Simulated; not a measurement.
**CaSi2 (AlB2 type): a single-point run**

The task is a single-point run on CaSi2 (AlB2 type). The structure is shown as the input types it.

Computed with an electronic-structure code (DFT PBE, scalar-relativistic, plane waves, PAW, unless a step's input says otherwise).

1 further run of the same task is left out (set aside as unsound or not needed). Runs told in other sessions of the task aren't counted.

### Step 1. Starting point

Symmetry: P6/mmm, No. 191, hexagonal system. The conventional cell has a = 4.092 Å, b = 4.092 Å, c = 4.245 Å, α = 90.00°, β = 90.00°, γ = 120.00°. Ca (site symmetry 6/mmm) has 12 Si at 3.18 Å in its first shell of neighbours. Si (site symmetry -6m2) has 3 Si at 2.36 Å and 6 Ca at 3.18 Å in its first shell of neighbours.

Coordinates:

```
Ca Si
1.0
     4.09165    0.00000    0.00000
    -2.04582    3.54347    0.00000
     0.00000    0.00000    4.24495
Ca Si
1 2
Direct
  0.00000 0.00000 0.00000
  0.33333 0.66667 0.50000
  0.66667 0.33333 0.50000
```

### Step 2. Input and run

input.yaml

```yaml
crystal:
  lattice:
    - [4.091645874281, 2.88676155457e-11, 0.0]
    - [-2.045822937165, 3.543469270402, 0.0]
    - [0.0, 0.0, 4.2449516498]
  atoms:
    - { symbol: Ca, position: [0.0, 0.0, 0.0] }
    - { symbol: Si, position: [0.3333333333333, 0.6666666666667, 0.5] }
    - { symbol: Si, position: [0.6666666666667, 0.3333333333333, 0.5] }
basis:
  ecutwfc: 420
  ecutrho_ratio: 4
kpoints:
  mp_grid: { grid: [10, 10, 8] }
hamiltonian:
  xc: pbe
scf:
  occupations: { method: gaussian, width: 2.0 }
  max_iter: 75
output:
  forces: true
  stress: true
```

Run with:

```console
dft run input.yaml --threads 2 --pin off --max-ram 2662MiB --backend cpu --events-out ev --progress --plain --runs-dir out
```

**Question.** How will this run end, and is anything wrong with its input?

The run converged and reported no error. That alone doesn't make the input a sound one.

In the input, scf.occupations.width is 2.0. The width is far wider than usual, so occupations near the Fermi level are blurred and the entropy term grows.

To check: set scf.occupations.width to 0.05.

Timing: of two timed runs behind this (inputs of 3 atoms), the shorter took 2.4 s of wall time and the longer 12 s, on 2 threads of Arm Neoverse V2. Among them: PBE single point, 12 s. The hosts were shared, and the program was a development build.
